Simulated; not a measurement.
Here is a calculation.

input.yaml

```yaml
crystal:
  lattice:
    - [2.50869, 0.0, 0.0]
    - [0.0, 2.50869, 0.0]
    - [0.0, 0.0, 2.50869]
  atoms:
    - { symbol: Cr, position: [0.5, 0.5, 0.5], spin: 3.0 }
    - { symbol: "N", position: [0.0, 0.0, 0.0] }
hamiltonian:
  xc: r2scan
  pseudopotentials: { kind: paw }
magnetization:
  spin_polarized: true
kpoints:
  mp_grid: { grid: [11, 11, 11] }
scf:
  occupations: { method: fermi_dirac, width: 0.05 }
output:
  forces: true
  stress: true
  eigenvalues: true
relax:
  f_tol: 0.01
  max_steps: 40
  cell: { stress_tol: 0.05 }
```

Potentials or basis: built-in PAW.

The run is started by

```sh
$ dft run input.yaml --threads 2 --pin off --max-ram 5632MiB --backend cpu --events-out ev --progress --plain --runs-dir out
```

Predict the site moments.

Cr +1.19; N -0.26 μB.

What does it give for the relaxed cell?

a = 2.501 Å, b = 2.501 Å, c = 2.501 Å, α = 90.00°, β = 90.00°, γ = 90.00°.

Estimate the band gap on the k mesh.

none (metal or under the smearing width).

Estimate the space group after relaxing (to 0.05 Å).

Pm-3m (No. 221).

The path:
```tsv
step	energy change (eV)	largest force (eV/Å)	volume (Å³)
1	0.0000	0.0000	15.79
2	-0.0012	0.0000	15.71
3	-0.0015	0.0000	15.64
4	-0.0014	0.0000	15.64
```

Caveat: the magnetic or orbital state may not be the lowest; the plane-wave basis is chosen anew once the cell has moved, so the energies of steps on either side of that aren't comparable; a cell with one magnetic atom can't hold antiferromagnetic order, which such compounds often take; the PAW data sets come from PBE, with cores solved anew for the run's functional, which leaves a small shift of forces and pressure. With open d or f shells a metallic result of r2SCAN can be an artefact of self-interaction; +U or a hybrid may open a gap.

Run time: the r2SCAN cell relaxation behind this (2 atoms in its input) needed 13 s of wall time on 2 threads of Arm Neoverse V2, with a peak memory of 0.34 GiB. The host was shared, so the time is rough. The program was a development build.
